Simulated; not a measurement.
## MgSe, a known structure type with other elements, at an estimated volume

```
CELL_PARAMETERS angstrom
0.00000 2.68391 2.68391
2.68391 0.00000 2.68391
2.68391 2.68391 0.00000
ATOMIC_POSITIONS crystal
Mg 0.00000 0.00000 0.00000
Se 0.50000 0.50000 0.50000
```

Method: PBE, no spin polarisation; PAW, plane waves to 420 eV, 8×8×8 Γ-centred mesh, fermi-dirac occupations (width 0.1 eV), atoms fixed.

Q: What is the band gap?

A: The gap is 1.90 eV, indirect (the least direct gap found is 2.93 eV). A semilocal functional usually gives too small a gap.

Q: Is the cell too large or too small?

A: The pressure is 5.5 GPa (compression positive), so with the atoms held at these fractions the cell would first expand.

Q: What is the formation energy?

A: -1.22 eV an atom against the elements' usual phases (free molecules for gases, crystals otherwise, with no correction for O₂ or N₂), so it is bound against them; other compounds may still compete. Relaxing would lower it.

Q: What is the character of the valence top and the conduction bottom?

A: Within 0.7 eV of the edges, the states project mainly on Se p (98 %) below the gap and on Mg s (79 %) above it.

Origin: a known structure type with other elements, at an estimated volume, so it need not be a known compound.

Cost: the run behind this (2 atoms in its input) needed 14 s of wall time on one thread (processor not recorded). The program was a development build.
